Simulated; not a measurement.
# Polymorphs of B2Ru3

All numbers below come from an electronic-structure code, DFT PBE, scalar-relativistic, plane waves, PAW. All cells share a 420 eV cutoff and Γ-centred k meshes spaced at most about 0.3 Å⁻¹ (about 0.25 or finer for metals, 2π included). Cells run with spin keep no moment; the others have no spin polarisation.

Formation energies are uncorrected and refer to the elements' standard structures at the same level.

Temperature and zero-point effects are left out. The comparison covers the computed candidates alone.

Invented guesses were relaxed alike, and ends that match in structure were merged. ΔE counts from the first row. Coordination counts B atoms around Ru (those within 1.25 times the shortest such distance or 1.15 times the sum of covalent radii, 1.27 where that leaves under three; a plus sign parts nearer from farther groups; the shortest distance is added where it exceeds 1.18 times the sum of covalent radii; a slash parts the counts of unlike sites). The ends were matched against large subsets of the Crystallography Open Database and the Materials Project, so a missing match doesn't prove that a structure is unreported.

```tsv
#	reached from	type and space group	atoms	Å³/atom	coordination	ΔE (meV/atom)	gap on mesh (eV)	in databases
1	B3Ru2 type (P6_3/mmc)	P6_3/mmc (No. 194)	10	11.0	Ru 3/6	0	0.00	no match
2	a cell proposed by chemical analogy	P6_3/mmc (No. 194)	10	11.0	Ru 3/6	82	0.00	no match
3	a cell proposed by chemical analogy	R-3m (No. 166)	5	11.0	Ru 3/6	104	0.00	no match
4	a cell proposed by chemical analogy	Immm (No. 71)	5	10.9	Ru 4	124	0.00	no match
5	Ga3Ni2 type (P-3m1)	P-3m1 (No. 164)	5	11.1	Ru 3/6	230	0.00	no match
6	Mg3As2 type (Pn-3m)	Pn-3m (No. 224)	10	13.3	Ru 4	710	0.00	no match
7	random cell	P4/mmm (No. 123)	5	13.3	Ru 2/4	832	0.00	no match
8	random cell	P4/mmm (No. 123)	5	13.3	Ru 4/8+8 from 3.4 Å	1223	0.00	no match
```

The lowest: Space group P6_3/mmc (No. 194), hexagonal, a = 2.845 Å, c = 15.623 Å. Around B lie 6 Ru at 2.14–2.20 Å; around Ru on a site of symmetry 3m lie 3 B at 2.14 Å; Ru on a site of symmetry -6m2 has 6 B at 2.20 Å. Its energy over the elements is −0.23 eV/atom. Whether it is stable depends on the other phases of the system, which aren't compared here. An observed structure of this formula, if there is one, may be missing.

```yaml
crystal:
  lattice:
    - [2.84497, 0.00000, 0.00000]
    - [-1.42248, 2.46382, 0.00000]
    - [0.00000, 0.00000, 15.62274]
  atoms:
    - { symbol: B, position: [0.33333, 0.66667, 0.15677] }
    - { symbol: B, position: [0.66667, 0.33333, 0.65677] }
    - { symbol: B, position: [0.33333, 0.66667, 0.34323] }
    - { symbol: B, position: [0.66667, 0.33333, 0.84323] }
    - { symbol: Ru, position: [0.33333, 0.66667, 0.93144] }
    - { symbol: Ru, position: [0.66667, 0.33333, 0.43144] }
    - { symbol: Ru, position: [0.33333, 0.66667, 0.56856] }
    - { symbol: Ru, position: [0.66667, 0.33333, 0.06856] }
    - { symbol: Ru, position: [0.33333, 0.66667, 0.75000] }
    - { symbol: Ru, position: [0.66667, 0.33333, 0.25000] }
```

The second: Space group P6_3/mmc (No. 194), hexagonal, a = 2.821 Å, c = 15.969 Å. B has 6 Ru at 2.15–2.19 Å; Ru on a site of symmetry 3m has 3 B at 2.15 Å; around Ru on a site of symmetry -6m2 lie 6 B at 2.19 Å. Counting B atoms around Ru, the first and the second both have Ru 3/6. Shaken at random and relaxed again, row 5 came back. Cells without such a test can be saddle points.

```yaml
crystal:
  lattice:
    - [2.82095, 0.00000, 0.00000]
    - [-1.41048, 2.44302, 0.00000]
    - [0.00000, 0.00000, 15.96912]
  atoms:
    - { symbol: B, position: [0.00000, 0.00000, 0.34190] }
    - { symbol: B, position: [0.00000, 0.00000, 0.15810] }
    - { symbol: B, position: [0.00000, 0.00000, 0.84189] }
    - { symbol: B, position: [0.00000, 0.00000, 0.65811] }
    - { symbol: Ru, position: [0.33333, 0.66667, 0.42973] }
    - { symbol: Ru, position: [0.33333, 0.66667, 0.25000] }
    - { symbol: Ru, position: [0.33333, 0.66667, 0.07027] }
    - { symbol: Ru, position: [0.66667, 0.33333, 0.75000] }
    - { symbol: Ru, position: [0.66667, 0.33333, 0.92973] }
    - { symbol: Ru, position: [0.66667, 0.33333, 0.57027] }
```

Some candidate types were left out of the draw beforehand, so a known form may be missing.
